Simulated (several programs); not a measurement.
**BiOBr (PbFCl type) from semi-empirical methods to plane-wave DFT**

BiOBr, PbFCl type, relaxed with r2SCAN+rVV10 in the unnamed code, was computed with several methods. The symmetry is P4/nmm (No. 129, tetragonal); a = 3.919 Å, c = 8.159 Å in the conventional setting, 20.89 Å³ an atom. Around O lie 4 Bi at 2.32 Å; around Bi lie 4 O at 2.32 Å and 4 Br at 3.18 Å; around Br lie 4 Bi at 3.18 Å. Spin-unpolarised throughout. Whether this structure exists isn't addressed.

```cif
data_structure
_symmetry_space_group_name_H-M 'P 1'
_symmetry_Int_Tables_number 1
_cell_length_a 3.9193
_cell_length_b 3.9193
_cell_length_c 8.1587
_cell_angle_alpha 90.000
_cell_angle_beta 90.000
_cell_angle_gamma 90.000
_cell_volume 125.33
loop_
_atom_site_label
_atom_site_type_symbol
_atom_site_fract_x
_atom_site_fract_y
_atom_site_fract_z
_atom_site_occupancy
O1 O 0.50000 0.50000 0.00000 1
O2 O 0.00000 0.00000 0.00000 1
Bi1 Bi 0.50000 0.00000 0.84746 1
Bi2 Bi 0.00000 0.50000 0.15254 1
Br1 Br 0.50000 0.00000 0.34243 1
Br2 Br 0.00000 0.50000 0.65757 1
```

Gaps and times are for a single point on this cell; volume and bulk modulus come from each method's own relaxation or energy curve at fixed shape, which is too stiff where a cell has free coordinates or axes. Times are rough, from shared hosts (Arm Neoverse V1; Arm Neoverse V2). A double dagger marks a value from a curve with shape and coordinates held. The energy curve of GFN1-xTB (tblite) is jagged, so its SCF state, and with it the gap, is in doubt. PM6 (MOPAC), PM7 (MOPAC), GFN1-xTB (tblite), GFN2-xTB (tblite) treat a cluster of cells at its zone centre, which samples few k points: where these miss a band edge, the gap comes out too large for that reason alone. Gaps from k meshes are read at a limited set of points (mesh, symmetry points, PBE's band edges), so each method's own least gap may be somewhat smaller. xTB and the PM methods were fitted mostly to molecules, and can miss a solid's gap by electronvolts. Minimal bases can be far off for gaps. Times of the plane-wave ladder aren't listed, since it ran on unlike processors and cards. Curves at held shape can't give the bulk modulus of a layered or molecular crystal, so none is listed. GLLB-SC's gap includes the derivative discontinuity. d marks a direct gap, i an indirect one (no mark: not told apart), a dash a value that wasn't computed or didn't pass its checks.

| method | kind | gap (eV) | own volume (Å³/atom) | bulk modulus (GPa) | atoms computed | processor time |
| --- | --- | --- | --- | --- | --- | --- |
| PBE-D3(BJ) | semilocal | – | 21.00 | – | 6 | – |
| r2SCAN+rVV10 | semilocal | – | 20.89 | – | 6 | – |
| PBE-D4 | semilocal | – | 20.98 | – | 6 | – |
| GFN1-xTB (tblite) | tight binding | 2.37 | – | – | cluster | – |
| light PBE (260 eV and a coarse mesh) | light plane-wave | 2.11 i | – | – | 6 | 1.8 s |
| GFN2-xTB (tblite) | tight binding | 2.66 | 20.43‡ | – | cluster | – |
| PM6 (MOPAC) | semi-empirical | 4.86 | – | – | cluster | – |
| PM7 (MOPAC) | semi-empirical | 3.71 | 20.32‡ | – | cluster | – |
| LDA | semilocal | 2.04 i | – | – | 6 | – |
| PBE | semilocal | 2.17 i | – | – | 6 | – |
| PBE/SZV (CP2K) | small basis | 1.57 i | – | – | 6 | – |
| r2SCAN | semilocal | 2.55 i | – | – | 6 | – |
| PBE/DZVP (CP2K) | small basis | 2.10 i | 22.37‡ | – | 6 | – |
| GLLB-SC (GPAW) | model potential | 3.85 | – | – | 6 | – |
| PBE+SOC | semilocal | 1.85 i | – | – | 6 | – |
| PBE0 | hybrid | 3.72 i | – | – | 6 | – |
| HSE06 | hybrid | 3.04 i | – | – | 6 | – |
| r2SCANh | hybrid | 3.12 i | – | – | 6 | – |
| DDH-PBE0 | hybrid | 3.09 i | – | – | 6 | – |

Against HSE06 (3.04 eV) and with closed or daggered gaps left aside, the nearest gap at the points sampled is that of DDH-PBE0 (+0.05 eV) and the farthest that of PM6 (MOPAC) (+1.82 eV). HSE06 is only a yardstick of convenience, and nearness to it can be luck.

Only the rows marked +SOC include spin-orbit coupling.
